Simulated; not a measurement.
**Yb interstitial in YbGe2Ru2, calculated**

Level of theory: PBEsol, collinear spin, scalar-relativistic; plane waves to 420 eV (PAW set soft_2), k-mesh 3×3×3.

The relaxed host crystal (no gap at this level of theory):

```
CELL_PARAMETERS angstrom
-2.09174 2.09174 4.95829
2.09174 -2.09174 4.95829
2.09174 2.09174 -4.95829
ATOMIC_POSITIONS crystal
Yb 0.00000 0.00000 0.00000
Ru 0.75000 0.25000 0.50000
Ru 0.25000 0.75000 0.50000
Ge 0.37147 0.37147 0.00000
Ge 0.62853 0.62853 0.00000
```

Supercell of 25 atoms, rows of the matrix [[0,-1,-2],[1,-1,1],[-2,0,-1]] times the cell vectors; Yb interstitial at (0.083, 0.500, 0.583) in fractions of the cell above. Atoms are relaxed at the host's cell, from a start shaken by 0.05 Å near the defect.

How does the lattice relax around the defect?

Nearest atoms to the added Yb: relaxed Yb 2.40 Å, Ru 2.64 Å, Ru 2.64 Å, Ge 2.69 Å, Ge 2.69 Å, Ge 2.74 Å, Ge 2.74 Å.

The largest move of an atom from its ideal place is 1.2 Å, so the cell rearranged and didn't merely relax.

| charge | moment of the cell (μB) | gap of the cell on the mesh (eV) |
| --- | --- | --- |
| 0 | 0.00 | 0.00 |

Formation energy of the neutral defect: 3.17 eV, taking atoms from and to the elements' standard states (no corrections for gases), so it belongs to those chemical potentials alone.

Relaxed cell at charge 0:

```
YbGe2Ru2 Yb_i charge 0
1.0
    -6.2752   -2.0917    4.9583
    -2.0917    6.2752   -4.9583
     2.0917   -6.2752   -4.9583
Yb Ru Ge
6 10 10
Direct
  0.2426 0.4890 0.7544
  0.0352 0.0216 0.0144
  0.2147 0.8072 0.4083
  0.7847 0.1950 0.5905
  0.6052 0.4092 0.1967
  0.5771 0.7274 0.8505
  0.7098 0.0598 0.1503
  0.3132 0.4639 0.3670
  0.5066 0.2694 0.7548
  0.1100 0.6562 0.9541
  0.9099 0.8537 0.5479
  0.5066 0.7526 0.2380
  0.1100 0.1567 0.4546
  0.3132 0.9471 0.8501
  0.9099 0.3628 0.0570
  0.7098 0.5602 0.6508
  0.8180 0.8388 0.2380
  0.4099 0.2374 0.4316
  0.6123 0.0553 0.8257
  0.2075 0.4291 0.0471
  0.0018 0.6357 0.6249
  0.8180 0.5808 0.9800
  0.4099 0.9791 0.1733
  0.6123 0.7874 0.5578
  0.2075 0.1612 0.7792
  0.0018 0.3777 0.3669
```

Caveats: 4f shell without a U, which puts 4f levels too near the Fermi level; a moment set at the start was lost; open f or d shells may hold a state above the lowest; small supercell, so energies and levels can be off by tenths of an eV; one random start near the defect, so other minima are possible.

Wall time of the runs, where recorded: PBEsol single point (25 atoms), 4.8 s; PBEsol cell relaxation (5 atoms), 20 s; PBEsol relaxation (26 atoms), 23 min. They ran on 8 threads of Intel Xeon 6975P-C (Granite Rapids). Launch command: `dft run input.yaml --threads 8 --pin off --max-ram 14336MiB --backend cpu --events-out ev --progress --plain --runs-dir out`. This isn't a like-for-like benchmark. The machines were shared with other jobs. The program was a development build.
